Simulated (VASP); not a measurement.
# NaCl in VASP: work function with PBE

Aim: the work function of NaCl with PBE.

Program: VASP 6.6.1. These are calculated values, not measurements. Logs are shortened: lines on timing, memory, paths and dates and some standing lists are left out, and cuts for length are marked.

**1. The slab as given**

The cell holds a slab with vacuum, 8 atoms: a = 3.960 Å, b = 3.960 Å, c = 22.400 Å, α = 90.00°, β = 90.00°, γ = 90.00°.

The cell was built by a generator and needn't be a form met in nature.

**2. Work function, PBE**

The input, INCAR:

```
PREC = Accurate
ENCUT = 520
EDIFF = 1E-6
ISMEAR = 0
SIGMA = 0.03
LREAL = F
LASPH = T
NELM = 100
ALGO = Normal
ISIF = 2
LWAVE = F
LCHARG = T
LDIPOL = T
IDIPOL = 3
DIPOL = 0.5 0.5 0.500
GGA = PE
LVHAR = T
LVACPOTAV = T
KPAR = 2
```

The input, KPOINTS:

```
regular mesh
0
Gamma
  7 7 1
```

The input, POSCAR:

```
NaCl                                    
1.0
    3.9597980000      0.0000000000      0.0000000000
    0.0000000000      3.9597980000      0.0000000000
    0.0000000000      0.0000000000     22.4000000000
  Na              Cl            
     4     4
Direct
     0.0000000000000000    1.0000000000000000    0.3110431452348713
     0.5000000000000000    0.5000000000000000    0.4347388066687300
     0.0000000000000000    1.0000000000000000    0.5652611933312701
     0.5000000000000000    0.5000000000000000    0.6889568547651288
     0.5000000000000000    0.5000000000000000    0.3059279647727267
     0.0000000000000000    0.0000000000000000    0.4366587933799751
     0.5000000000000000    0.5000000000000000    0.5633412066200250
     0.0000000000000000    1.0000000000000000    0.6940720352272732
```

Potentials or basis: VASP PAW PBE potentials, release 64 (Na_pv, Cl).

On the command line:

```
$ cat potpaw_PBE.64/Na_pv/POTCAR potpaw_PBE.64/Cl/POTCAR > POTCAR
$ mpirun -np 2 vasp_std > vasp.out
```

OUTCAR:

```text
PREC = Accurate
   ENCUT = 520
   EDIFF = 1E-6
   ISMEAR = 0
   LREAL = F
   LASPH = T
   NELM = 100
   ISIF = 2
   GGA = PE

 ion  position               nearest neighbor table
   1  0.000  0.000  0.311-
   2  0.500  0.500  0.435-
   3  0.000  0.000  0.565-
   4  0.500  0.500  0.689-
   5  0.500  0.500  0.306-
   6  0.000  0.000  0.437-
   7  0.500  0.500  0.563-
   8  0.000  0.000  0.694-

  LATTYP: Found a simple tetragonal cell.
 ALAT       =     3.9597980000
 C/A-ratio  =     5.6568542133

  Lattice vectors:

 A1 = (   3.9597980000,   0.0000000000,   0.0000000000)
 A2 = (   0.0000000000,   3.9597980000,   0.0000000000)
 A3 = (   0.0000000000,   0.0000000000,  22.4000000000)

Analysis of symmetry for initial positions (statically):
=====================================================================
 Subroutine PRICEL returns:
 Original cell was already a primitive cell.

 Routine SETGRP: Setting up the symmetry group for a
 simple tetragonal supercell.

 Subroutine GETGRP returns: Found 16 space group operations
 (whereof  8 operations were pure point group operations)
 out of a pool of 16 trial point group operations.

The static configuration has the point symmetry C_4v.
 The point group associated with its full space group is D_4h.

Analysis of symmetry for dynamics (positions and initial velocities):
=====================================================================
 Subroutine PRICEL returns:
 Original cell was already a primitive cell.

 Routine SETGRP: Setting up the symmetry group for a
 simple tetragonal supercell.

 Subroutine GETGRP returns: Found 16 space group operations
 (whereof  8 operations were pure point group operations)
 out of a pool of 16 trial point group operations.

The dynamic configuration has the point symmetry C_4v.
 The point group associated with its full space group is D_4h.

 Subroutine INISYM returns: Found 16 space group operations
 (whereof  8 operations are pure point group operations),
 and found     1 'primitive' translations

----------------------------------------------------------------------------------------

                                     Primitive cell

  volume of cell :     351.2320

  direct lattice vectors                    reciprocal lattice vectors
     3.959798000  0.000000000  0.000000000     0.252538135  0.000000000  0.000000000
     0.000000000  3.959798000  0.000000000     0.000000000  0.252538135  0.000000000
     0.000000000  0.000000000 22.400000000     0.000000000  0.000000000  0.044642857

  length of vectors
     3.959798000  3.959798000 22.400000000     0.252538135  0.252538135  0.044642857

  position of ions in fractional coordinates (direct lattice)
     0.000000000  0.000000000  0.311043145
     0.500000000  0.500000000  0.434738807
     0.000000000  0.000000000  0.565261193
     0.500000000  0.500000000  0.688956855
     0.500000000  0.500000000  0.305927965
     0.000000000  0.000000000  0.436658793
     0.500000000  0.500000000  0.563341207
     0.000000000  0.000000000  0.694072035

  ion indices of the primitive-cell ions
   primitive index   ion index
                 1           1
                 2           2
                 3           3
                 4           4
                 5           5
                 6           6
                 7           7
                 8           8

----------------------------------------------------------------------------------------

 KPOINTS: regular mesh

Automatic generation of k-mesh.
 Grid dimensions read from file:
 generate k-points for:    7    7    1

 Generating k-lattice:

  Cartesian coordinates                     Fractional coordinates (reciprocal lattice)
     0.036076876  0.000000000  0.000000000     0.142857143  0.000000000  0.000000000
     0.000000000  0.036076876  0.000000000     0.000000000  0.142857143  0.000000000
     0.000000000  0.000000000  0.044642857     0.000000000  0.000000000  1.000000000

  Length of vectors
     0.036076876  0.036076876  0.044642857

  Shift w.r.t. Gamma in fractional coordinates (k-lattice)
     0.000000000  0.000000000  0.000000000

 Subroutine IBZKPT returns following result:
 ===========================================

 Found     10 irreducible k-points:

 Following reciprocal coordinates:
            Coordinates               Weight
  0.000000  0.000000  0.000000      1.000000
  0.142857  0.000000  0.000000      4.000000
  0.285714  0.000000  0.000000      4.000000
  0.428571  0.000000  0.000000      4.000000
  0.142857  0.142857  0.000000      4.000000
  0.285714  0.142857  0.000000      8.000000
  0.428571  0.142857  0.000000      8.000000
  0.285714  0.285714  0.000000      4.000000
  0.428571  0.285714  0.000000      8.000000
  0.428571  0.428571  0.000000      4.000000
   k-points           NKPTS =     10   k-points in BZ     NKDIM =     10   number of bands    NBANDS=     33
   number of dos      NEDOS =    301   number of ions     NIONS =      8
   total plane-waves  NPLWV = 151200
   dimension x,y,z NGX =    30 NGY =   30 NGZ =  168
   dimension x,y,z NGXF=    60 NGYF=   60 NGZF=  336
   ions per type =               4   4
   NGX,Y,Z   is equivalent  to a cutoff of  12.60, 12.60, 12.47 a.u.
   NGXF,Y,Z  is equivalent  to a cutoff of  25.19, 25.19, 24.94 a.u.
 SYSTEM =  unknown system
   PREC   = accura    normal or accurate (medium, high low for compatibility)
   ISTART =      0    job   : 0-new  1-cont  2-samecut
   ICHARG =      2    charge: 1-file 2-atom 10-const
   ISPIN  =      1    spin polarized calculation?
   LNONCOLLINEAR =      F non collinear calculations
   LSORBIT =      F    spin-orbit coupling
   LASPH  =      T    aspherical Exc in radial PAW
   ENCUT  =  520.0 eV  38.22 Ry    6.18 a.u.   7.36  7.36 41.65*2*pi/ulx,y,z
   NELM   =    100;   NELMIN=  2; NELMDL= -5     # of ELM steps
   EDIFF  = 0.1E-05   stopping-criterion for ELM
   LREAL  =      F    real-space projection
   EDIFFG = 0.1E-04   stopping-criterion for IOM
   NSW    =      0    number of steps for IOM
   IBRION =     -1    ionic relax: 0-MD 1-quasi-New 2-CG
   NFREE  =      0    steps in history (QN), initial steepest desc. (CG)
   ISIF   =      2    stress and relaxation
   ISYM   =      2    0-nonsym 1-usesym 2-fastsym
   POTIM  = 0.5000    time-step for ionic-motion
   TEBEG  =    0.0;   TEEND  =   0.0 temperature during run
   PSTRESS=    0.0 pullay stress
   NELECT =      56.0000    total number of electrons
   NUPDOWN=      -1.0000    fix difference up-down
   EMIN   =  10.00;   EMAX   =-10.00  energy-range for DOS
   EFERMI =   0.00;   METHOD = LEGACY
   ISMEAR =     0;   SIGMA  =   0.03  broadening in eV -4-tet -1-fermi 0-gaus
   EFERMI_NEDOS =   21; number of points for ismear=-14 and -15
   IALGO  =     38    algorithm
   IMIX   =      4    mixing-type and parameters
     AMIX     =   0.40;   BMIX     =  1.00
     AMIX_MAG =   1.60;   BMIX_MAG =  1.00
  volume/ion in A,a.u.               =      43.90       296.28
  Fermi-wavevector in a.u.,A,eV,Ry     =   0.887713  1.677535 10.721870  0.788035
  Thomas-Fermi vector in A             =   2.009048
   LORBIT       =      0    0 simple, 1 ext, 2 COOP (PROOUT), +10 PAW based schemes
   GGA     = PE    functional components
   LHFCALC =     F    Hartree Fock is set to
   AEXX    =    0.0000 exact exchange contribution
   IVDW    =     0    specifies the selected vdW correction
   LEPSILON=     F    determine dielectric tensor
   LRPA    =     F    only Hartree local field effects (RPA)
 non-spin polarized calculation
 Gauss-broadening in eV      SIGMA  =   0.03
  energy-cutoff  :      520.00
  volume of cell :      351.23
 maximum number of plane-waves:      9571
 NGX is ok and might be reduce to    30
   NGX = 15   NGY = 15   NGZ = 83

 dipolmoment           0.000000      0.000000      0.000000 electrons x Angstroem

 number of electron      55.9999992 magnetization

 dipolmoment           0.000000      0.000000     -0.000000 electrons x Angstroem

 Free energy of the ion-electron system (eV)
  ---------------------------------------------------
  ext. energy  EPLUGINS =         0.00000000
  ---------------------------------------------------
  free energy    TOTEN  =       -26.82759446 eV

  energy without entropy =      -26.82759446  energy(sigma->0) =      -26.82759446

 E-fermi :  -3.5502     XC(G=0):  -4.6258

 val. band max:       -3.6824391415   @ k =   0.0000   0.0000   0.0000
 cond. band min:       1.3837985755   @ k =   0.0000   0.0000   0.0000
 fundamental gap:      5.0662377169
 Fermi energy:        -3.5501838644

 k-point     1 :       0.0000    0.0000    0.0000
  band No.  band energies     occupation
      1     -24.7088      2.00000
      2     -24.7088      2.00000
      3     -24.6620      2.00000
      4     -24.6620      2.00000
      5     -24.6620      2.00000
      6     -24.6620      2.00000
[... 25 lines left out ...]
     32       3.3624      0.00000
     33       3.4600      0.00000

 k-point     2 :       0.1429    0.0000    0.0000
  band No.  band energies     occupation
      1     -24.7086      2.00000
      2     -24.7086      2.00000
      3     -24.6652      2.00000
      4     -24.6652      2.00000
      5     -24.6616      2.00000
      6     -24.6616      2.00000
[... 25 lines left out ...]
     32       3.5861      0.00000
     33       3.6562      0.00000
[... 250 lines left out ...]
     32       4.6781      0.00000
     33       4.8746      0.00000

 k-point    10 :       0.4286    0.4286    0.0000
  band No.  band energies     occupation
      1     -24.7067      2.00000
      2     -24.7067      2.00000
      3     -24.6725      2.00000
      4     -24.6725      2.00000
      5     -24.6721      2.00000
      6     -24.6721      2.00000
[... 25 lines left out ...]
     32       4.4937      0.00000
     33       4.7184      0.00000

------------------------ aborting loop because EDIFF is reached ----------------------------------------

  FORCE on cell =-STRESS in cart. coord.  units (eV):
  Direction    XX          YY          ZZ          XY          YZ          ZX
  --------------------------------------------------------------------------------------
  -------------------------------------------------------------------------------------
  Total        0.1960436      0.1960436     -0.0341738      0.0000000     -0.0000000      0.0000000
  in kB        0.8942711      0.8942711     -0.1558871      0.0000000     -0.0000000      0.0000000
  external PRESSURE =       0.5442184 kB  Pullay stress =       0.0000000 kB

 VOLUME and BASIS-vectors are now :
 -----------------------------------------------------------------------------
  energy-cutoff  :      520.00
  volume of cell :      351.23
      direct lattice vectors                 reciprocal lattice vectors
     3.959798000  0.000000000  0.000000000     0.252538135  0.000000000  0.000000000
     0.000000000  3.959798000  0.000000000     0.000000000  0.252538135  0.000000000
     0.000000000  0.000000000 22.400000000     0.000000000  0.000000000  0.044642857

 POSITION                                       TOTAL-FORCE (eV/Angst)
 -----------------------------------------------------------------------------------
      0.00000      0.00000      6.96737         0.000000     -0.000000      0.004858
      1.97990      1.97990      9.73815         0.000000      0.000000     -0.003793
      0.00000      0.00000     12.66185         0.000000     -0.000000      0.003793
      1.97990      1.97990     15.43263         0.000000      0.000000     -0.004858
      1.97990      1.97990      6.85279         0.000000     -0.000000     -0.004664
      0.00000      0.00000      9.78116         0.000000      0.000000     -0.005042
      1.97990      1.97990     12.61884         0.000000     -0.000000      0.005042
      0.00000      0.00000     15.54721         0.000000      0.000000      0.004664
 -----------------------------------------------------------------------------------
    total drift:                                0.000000      0.000000      0.000000

  FREE ENERGIE OF THE ION-ELECTRON SYSTEM (eV)
  ---------------------------------------------------
  free  energy   TOTEN  =       -26.8275944567 eV

  energy  without entropy=      -26.8275944567  energy(sigma->0) =      -26.82759446

 vacuum level on the upper side and lower side of the slab         3.080         3.080
```

Wall time 50 s (2 MPI ranks of Intel Xeon 6975P-C (Granite Rapids), shared host); peak memory 0.42 GiB.

Results:

```
Free energy                            : -26.8276 eV
Largest force                          : 0.005 eV/Å
Band gap on the k mesh                 : 5.07 eV, direct
Ionisation potential of the upper face : 6.76 eV
```

Forces in eV/Å, atoms in the order of the input:
```
Na   0.000  0.000  0.005
Na   0.000  0.000 -0.004
Na   0.000  0.000  0.004
Na   0.000  0.000 -0.005
Cl   0.000  0.000 -0.005
Cl   0.000  0.000 -0.005
Cl   0.000  0.000  0.005
Cl   0.000  0.000  0.005
```

Levels at points of the mesh, in eV from the valence-band top:
| k point | band 25 | band 26 | band 27 | band 28 | band 29 | band 30 | band 31 | band 32 |
| --- | --- | --- | --- | --- | --- | --- | --- | --- |
| (0.00, 0.00, 0.00) | -0.07 | -0.07 | 0.00 | 0.00 | 5.07 | 5.43 | 6.24 | 7.04 |
